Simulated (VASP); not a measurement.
Runs of VASP 6.6.1 on CsH. All rows change the cell; the cell of one of them follows. The structure is orthorhombic, space group Imm2 (No. 44). The conventional cell has a = 4.799 Å, b = 5.087 Å, c = 6.990 Å, α = 90.00°, β = 90.00°, γ = 90.00°. Around Cs (site symmetry mm2) lie 4 H at 3.02 to 3.04 Å. H (site symmetry mm2) has 4 Cs at 3.02 to 3.04 Å as nearest neighbours. The cell was built by a generator and needn't be a form met in nature.

```csv
level,cell,k mesh,smearing,exchange at q = 0,grid for exact exchange (PRECFOCK),screening parameter,gap on the mesh (eV),pressure (GPa),largest force (eV/Å)
HSE06,shear_xy strain -5.8%,4 × 4 × 4,gaussian 0.01 eV,truncated,Normal,0.2079 1/A,3.78,0.0,0.01
r2SCAN,uniaxial_z strain +0.4%,6 × 6 × 6,gaussian 0.01 eV,-,-,-,(a),0.0,-
PBE,uniaxial_z strain +0.4%,6 × 6 × 6,fermi-dirac 0.02 eV,-,-,-,2.88,0.0,-
PBE,shear_xy strain -5.8%,6 × 6 × 6,fermi-dirac 0.02 eV,-,-,-,2.88,0.0,0.01
```

Alike in all rows: task single point; potentials or basis VASP PAW PBE potentials, release 64 (Cs_sv, H); no spin polarisation; cutoff (eV) 520.

Estimate the missing entries.

(a) 3.15.

Caveats: spin-orbit coupling is left out, which moves the levels of the heavy elements; the PAW data sets were made with another functional, which shifts forces and pressure a little (some runs).

A k mesh can miss the band edges, and the runs leave out spin-orbit coupling on Cs.

Wall time of the runs with 2 atoms in the input: PBE single point (2 runs), 21 to 27 s each; r2SCAN single point, 87 s; HSE06 single point, 8.4 min. They ran on one MPI rank of AMD EPYC 9R45 (Zen 5). Launch command: `mpirun -np 1 vasp_std > vasp.out`. This isn't a like-for-like benchmark. The hosts were shared with other jobs.
